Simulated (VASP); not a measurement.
# KI: self-consistent run

KI, molecule in box, 2 atoms in the cell. RSCAN; PAW potentials K_sv, I (PBE set).

What the run is for: energy.

## Input

INCAR:
```
SYSTEM = KI
ALGO = Normal
EDIFF = 1E-6
EFERMI = MIDGAP
ENCUT = 590
GGA_COMPAT = .FALSE.
ISIF = 0
ISMEAR = 0
LASPH = .TRUE.
LCHARG = .FALSE.
LMIXTAU = .TRUE.
LREAL = .FALSE.
LWAVE = .FALSE.
METAGGA = RSCAN
NELM = 120
NELMDL = -8
PREC = Accurate
SIGMA = 0.03
```

KPOINTS:
```
k-points
0
Gamma
  1 1 1
```

POSCAR:
```
KI
1.0
    9.0000000000      0.0000000000      0.0000000000
    0.0000000000      9.0000000000      0.0000000000
    0.0000000000      0.0000000000     13.0000000000
K I
1 1
Direct
    0.5014444400      0.5023333300      0.3853906200
    0.5014444400      0.5023333300      0.6259940000
```

Commands:
```
cat potpaw_PBE.64/K_sv/POTCAR potpaw_PBE.64/I/POTCAR > POTCAR
mpirun -np 1 vasp_gam > vasp.out
```

## Result

- Gap on the mesh (eV): 3.144
- Fermi level (eV): -2.648

Levels at the zone centre (eV from the valence top there):

| 1 | 2 | 3 |
|---|---|---|
| 0.000 | 0.000 | 3.144 |

The largest force is 0.205 eV/A.

VASP 6.6.1 took 184 s on 1 core (Intel Xeon 6975P-C (Granite Rapids)), a shared host.
